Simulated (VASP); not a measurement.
# LiF in VASP: relaxation of the atoms with PBE

Aim: the relaxation of the atoms of LiF with PBE.

All numbers are computed with VASP 6.6.1; they aren't measurements. Logs are shortened: lines on timing, memory, paths and dates and some standing lists are left out, and cuts for length are marked.

**1. Starting point**

The cell holds a slab with vacuum, 8 atoms: a = 2.867 Å, b = 2.867 Å, c = 28.081 Å, α = 90.00°, β = 90.00°, γ = 90.00°.

The cell was built by a generator and needn't be a form met in nature.

**2. Relaxation of the atoms, PBE**

The input, INCAR:

```
SYSTEM = LiF
PREC = Accurate
ENCUT = 520
EDIFF = 1E-6
ISMEAR = 0
SIGMA = 0.03
LREAL = .False.
LASPH = .True.
NELM = 120
ALGO = Normal
ISIF = 2
LWAVE = .False.
LCHARG = .False.
LDIPOL = .True.
IDIPOL = 3
DIPOL = 0.5 0.5 0.500
GGA = PE
IBRION = 2
NSW = 90
EDIFFG = -0.01
KPAR = 2
```

The input, KPOINTS:

```
Automatic mesh
0
Gamma
  9 9 1
  0 0 0
```

The input, POSCAR:

```
LiF
1.0
    2.8666675000      0.0000000000      0.0000000000
    0.0000000000      2.8666675000      0.0000000000
    0.0000000000      0.0000000000     28.0811200000
Li F
4 4
Direct
    0.0000000000      0.0000000000      0.3917222700
    0.5000000000      0.5000000000      0.4639074200
    0.0000000000      0.0000000000      0.5360925800
    0.5000000000      0.5000000000      0.6082777300
    0.5000000000      0.5000000000      0.3917222700
    0.0000000000      0.0000000000      0.4639074200
    0.5000000000      0.5000000000      0.5360925800
    0.0000000000      0.0000000000      0.6082777300
```

Potentials or basis: VASP PAW PBE potentials, release 64 (Li_sv, F).

Launch:

```
cat potpaw_PBE.64/Li_sv/POTCAR potpaw_PBE.64/F/POTCAR > POTCAR
mpirun -np 2 vasp_std > vasp.out
```

OUTCAR:

```text
SYSTEM = LiF
   PREC = Accurate
   ENCUT = 520
   EDIFF = 1E-6
   ISMEAR = 0
   LREAL = .False.
   LASPH = .True.
   NELM = 120
   ISIF = 2
   GGA = PE
   IBRION = 2
   NSW = 90
   EDIFFG = -0.01

 ion  position               nearest neighbor table
   1  0.000  0.000  0.392-   6 2.03   5 2.03   5 2.03   5 2.03   5 2.03
   2  0.500  0.500  0.464-   5 2.03   6 2.03   6 2.03   6 2.03   6 2.03   7 2.03
   3  0.000  0.000  0.536-   8 2.03   7 2.03   7 2.03   7 2.03   7 2.03   6 2.03
   4  0.500  0.500  0.608-   7 2.03   8 2.03   8 2.03   8 2.03   8 2.03
   5  0.500  0.500  0.392-   2 2.03   1 2.03   1 2.03   1 2.03   1 2.03
   6  0.000  0.000  0.464-   1 2.03   2 2.03   2 2.03   2 2.03   2 2.03   3 2.03
   7  0.500  0.500  0.536-   4 2.03   3 2.03   3 2.03   3 2.03   3 2.03   2 2.03
   8  0.000  0.000  0.608-   3 2.03   4 2.03   4 2.03   4 2.03   4 2.03

  LATTYP: Found a simple tetragonal cell.
 ALAT       =     2.8666675000
 C/A-ratio  =     9.7957366873

  Lattice vectors:

 A1 = (   2.8666675000,   0.0000000000,   0.0000000000)
 A2 = (   0.0000000000,   2.8666675000,   0.0000000000)
 A3 = (   0.0000000000,   0.0000000000,  28.0811200000)

Analysis of symmetry for initial positions (statically):
=====================================================================
 Subroutine PRICEL returns:
 Original cell was already a primitive cell.

 Routine SETGRP: Setting up the symmetry group for a
 simple tetragonal supercell.

 Subroutine GETGRP returns: Found 16 space group operations
 (whereof  8 operations were pure point group operations)
 out of a pool of 16 trial point group operations.

The static configuration has the point symmetry C_4v.
 The point group associated with its full space group is D_4h.

Analysis of symmetry for dynamics (positions and initial velocities):
=====================================================================
 Subroutine PRICEL returns:
 Original cell was already a primitive cell.

 Routine SETGRP: Setting up the symmetry group for a
 simple tetragonal supercell.

 Subroutine GETGRP returns: Found 16 space group operations
 (whereof  8 operations were pure point group operations)
 out of a pool of 16 trial point group operations.

The dynamic configuration has the point symmetry C_4v.
 The point group associated with its full space group is D_4h.

 Subroutine INISYM returns: Found 16 space group operations
 (whereof  8 operations are pure point group operations),
 and found     1 'primitive' translations

----------------------------------------------------------------------------------------

                                     Primitive cell

  volume of cell :     230.7645

  direct lattice vectors                    reciprocal lattice vectors
     2.866667500  0.000000000  0.000000000     0.348837108  0.000000000  0.000000000
     0.000000000  2.866667500  0.000000000     0.000000000  0.348837108  0.000000000
     0.000000000  0.000000000 28.081120000     0.000000000  0.000000000  0.035611115

  length of vectors
     2.866667500  2.866667500 28.081120000     0.348837108  0.348837108  0.035611115

  position of ions in fractional coordinates (direct lattice)
     0.000000000  0.000000000  0.391722270
     0.500000000  0.500000000  0.463907420
     0.000000000  0.000000000  0.536092580
     0.500000000  0.500000000  0.608277730
     0.500000000  0.500000000  0.391722270
     0.000000000  0.000000000  0.463907420
     0.500000000  0.500000000  0.536092580
     0.000000000  0.000000000  0.608277730

  ion indices of the primitive-cell ions
   primitive index   ion index
                 1           1
                 2           2
                 3           3
                 4           4
                 5           5
                 6           6
                 7           7
                 8           8
[... 39 lines left out ...]
  0.333333  0.222222  0.000000      8.000000
  0.444444  0.222222  0.000000      8.000000
  0.333333  0.333333  0.000000      4.000000
  0.444444  0.333333  0.000000      8.000000
  0.444444  0.444444  0.000000      4.000000
   k-points           NKPTS =     15   k-points in BZ     NKDIM =     15   number of bands    NBANDS=     25
   number of dos      NEDOS =    301   number of ions     NIONS =      8
   total plane-waves  NPLWV = 120960
   dimension x,y,z NGX =    24 NGY =   24 NGZ =  210
   dimension x,y,z NGXF=    48 NGYF=   48 NGZF=  420
   ions per type =               4   4
   NGX,Y,Z   is equivalent  to a cutoff of  13.92, 13.92, 12.43 a.u.
   NGXF,Y,Z  is equivalent  to a cutoff of  27.84, 27.84, 24.86 a.u.
 SYSTEM =  LiF
   PREC   = accura    normal or accurate (medium, high low for compatibility)
   ISTART =      0    job   : 0-new  1-cont  2-samecut
   ICHARG =      2    charge: 1-file 2-atom 10-const
   ISPIN  =      1    spin polarized calculation?
   LNONCOLLINEAR =      F non collinear calculations
   LSORBIT =      F    spin-orbit coupling
   LASPH  =      T    aspherical Exc in radial PAW
   ENCUT  =  520.0 eV  38.22 Ry    6.18 a.u.   5.33  5.33 52.21*2*pi/ulx,y,z
   NELM   =    120;   NELMIN=  2; NELMDL= -5     # of ELM steps
   EDIFF  = 0.1E-05   stopping-criterion for ELM
   LREAL  =      F    real-space projection
   EDIFFG = -.1E-01   stopping-criterion for IOM
   NSW    =     90    number of steps for IOM
   IBRION =      2    ionic relax: 0-MD 1-quasi-New 2-CG
   NFREE  =      1    steps in history (QN), initial steepest desc. (CG)
   ISIF   =      2    stress and relaxation
   ISYM   =      2    0-nonsym 1-usesym 2-fastsym
   POTIM  = 0.5000    time-step for ionic-motion
   TEBEG  =    0.0;   TEEND  =   0.0 temperature during run
   PSTRESS=    0.0 pullay stress
   NELECT =      40.0000    total number of electrons
   NUPDOWN=      -1.0000    fix difference up-down
   EMIN   =  10.00;   EMAX   =-10.00  energy-range for DOS
   EFERMI =   0.00;   METHOD = LEGACY
   ISMEAR =     0;   SIGMA  =   0.03  broadening in eV -4-tet -1-fermi 0-gaus
   EFERMI_NEDOS =   21; number of points for ismear=-14 and -15
   IALGO  =     38    algorithm
   IMIX   =      4    mixing-type and parameters
     AMIX     =   0.40;   BMIX     =  1.00
     AMIX_MAG =   1.60;   BMIX_MAG =  1.00
  volume/ion in A,a.u.               =      28.85       194.66
  Fermi-wavevector in a.u.,A,eV,Ry     =   0.912792  1.724927 11.336227  0.833189
  Thomas-Fermi vector in A             =   2.037229
   LORBIT       =      0    0 simple, 1 ext, 2 COOP (PROOUT), +10 PAW based schemes
   GGA     = PE    functional components
   LHFCALC =     F    Hartree Fock is set to
   AEXX    =    0.0000 exact exchange contribution
   IVDW    =     0    specifies the selected vdW correction
   LEPSILON=     F    determine dielectric tensor
   LRPA    =     F    only Hartree local field effects (RPA)
 conjugate gradient relaxation of ions
 non-spin polarized calculation
 Gauss-broadening in eV      SIGMA  =   0.03
  energy-cutoff  :      520.00
  volume of cell :      230.76
 maximum number of plane-waves:      6281
 NGX is ok and might be reduce to    24
   NGX = 11   NGY = 11   NGZ =105

--------------------------------------- Ionic step        1  -------------------------------------------

 number of electron      39.9999981 magnetization

 Free energy of the ion-electron system (eV)
  ---------------------------------------------------
  ext. energy  EPLUGINS =         0.00000000
  ---------------------------------------------------
  free energy    TOTEN  =       -38.24255602 eV

  energy without entropy =      -38.24255602  energy(sigma->0) =      -38.24255602

------------------------ aborting loop because EDIFF is reached ----------------------------------------

  FORCE on cell =-STRESS in cart. coord.  units (eV):
  Direction    XX          YY          ZZ          XY          YZ          ZX
  --------------------------------------------------------------------------------------
  -------------------------------------------------------------------------------------
  Total       -1.3830367     -1.3830367     -0.0573299      0.0000000      0.0000000     -0.0000000
  in kB       -9.6022990     -9.6022990     -0.3980363      0.0000000      0.0000000     -0.0000000
  external PRESSURE =      -6.5342114 kB  Pullay stress =       0.0000000 kB
[... 239 lines left out ...]
--------------------------------------- Ionic step        7  -------------------------------------------

 number of electron      39.9999952 magnetization

 dipolmoment           0.000000      0.000000      0.000000 electrons x Angstroem

------------------------ aborting loop because EDIFF is reached ----------------------------------------

  FORCE on cell =-STRESS in cart. coord.  units (eV):
  Direction    XX          YY          ZZ          XY          YZ          ZX
  --------------------------------------------------------------------------------------
  -------------------------------------------------------------------------------------
  Total       -1.4048726     -1.4048726     -0.1638323      0.0000000     -0.0000000      0.0000000
  in kB       -9.7539033     -9.7539033     -1.1374727      0.0000000     -0.0000000      0.0000000
  external PRESSURE =      -6.8817597 kB  Pullay stress =       0.0000000 kB
[... 29 lines left out ...]
--------------------------------------- Ionic step        8  -------------------------------------------

 number of electron      39.9999957 magnetization

 dipolmoment           0.000000      0.000000     -0.000000 electrons x Angstroem

 Free energy of the ion-electron system (eV)
  ---------------------------------------------------
  ext. energy  EPLUGINS =         0.00000000
  ---------------------------------------------------
  free energy    TOTEN  =       -38.26352893 eV

  energy without entropy =      -38.26352893  energy(sigma->0) =      -38.26352893

 E-fermi :  -5.5860     XC(G=0):  -3.2869

 val. band max:       -5.7496191757   @ k =   0.4444   0.0000   0.0000
 cond. band min:       1.0931436279   @ k =   0.0000   0.0000   0.0000
 fundamental gap:      6.8427628036
 Fermi energy:        -5.5859875028

 k-point     1 :       0.0000    0.0000    0.0000
  band No.  band energies     occupation
      1     -46.9712      2.00000
      2     -46.9704      2.00000
      3     -46.8592      2.00000
      4     -46.8288      2.00000
      5     -25.7458      2.00000
      6     -25.4530      2.00000
[... 409 lines left out ...]
     24       8.4482      0.00000
     25       8.7352      0.00000

------------------------ aborting loop because EDIFF is reached ----------------------------------------

 vacuum level on the upper side and lower side of the slab       (xc-potential included)        -0.007        -0.007

  FORCE on cell =-STRESS in cart. coord.  units (eV):
  Direction    XX          YY          ZZ          XY          YZ          ZX
  --------------------------------------------------------------------------------------
  -------------------------------------------------------------------------------------
  Total       -1.4006068     -1.4006068     -0.1505108      0.0000000     -0.0000000      0.0000000
  in kB       -9.7242867     -9.7242867     -1.0449830      0.0000000     -0.0000000      0.0000000
  external PRESSURE =      -6.8311855 kB  Pullay stress =       0.0000000 kB
[... 23 lines left out ...]
  FREE ENERGIE OF THE ION-ELECTRON SYSTEM (eV)
  ---------------------------------------------------
  free  energy   TOTEN  =       -38.2635289273 eV

  energy  without entropy=      -38.2635289273  energy(sigma->0) =      -38.26352893

 reached required accuracy - stopping structural energy minimisation

 vacuum level on the upper side and lower side of the slab         1.908         1.908
```

Run time: 3.1 min. Hardware: 2 MPI ranks of Intel Xeon Platinum 8488C (Sapphire Rapids), shared host; peak memory 0.36 GiB.

What came out:

```yaml
Free_energy: -38.2635 eV
Energy_gained_by_relaxing: 2.6 meV/atom
Ionic_steps: 8
Largest_force_after_relaxing: 0.007 eV/Å
Band_gap_on_the_k_mesh: 6.84 eV, indirect (least direct gap 6.94 eV)
```

Forces in eV/Å, atoms in the order of the input:
```
Li   0.000  0.000  0.000
Li   0.000  0.000  0.002
Li   0.000  0.000 -0.002
Li   0.000  0.000  0.000
F    0.000  0.000 -0.007
F    0.000  0.000 -0.003
F    0.000  0.000  0.003
F    0.000  0.000  0.007
```

The path:
| step | energy change (eV) | largest force (eV/Å) | pressure (GPa) |
| --- | --- | --- | --- |
| 1 | 0.0000 | 0.3175 | -0.65 |
| 2 | -0.0141 | 0.1678 | -0.67 |
| 3 | -0.0199 | 0.0738 | -0.69 |
| 4 | -0.0199 | 0.0742 | -0.69 |
| 5 | -0.0205 | 0.0473 | -0.69 |
| 6 | -0.0208 | 0.0271 | -0.69 |
| 7 | -0.0209 | 0.0190 | -0.69 |
| 8 | -0.0210 | 0.0075 | -0.68 |

Final structure:
```
Li F
1.0
     2.86667    0.00000    0.00000
     0.00000    2.86667    0.00000
     0.00000    0.00000   28.08112
Li F
4 4
Direct
  0.00000 0.00000 0.39292
  0.50000 0.50000 0.46334
  0.00000 0.00000 0.53666
  0.50000 0.50000 0.60708
  0.50000 0.50000 0.39054
  0.00000 0.00000 0.46386
  0.50000 0.50000 0.53614
  0.00000 0.00000 0.60946
```

Caveat: the cutoff is under 1.25 times the usual one of these potentials, so pressure, stress and relaxed cells hold a basis-set (Pulay) error. A hybrid or GW would open this gap; PBE tends to underestimate it.
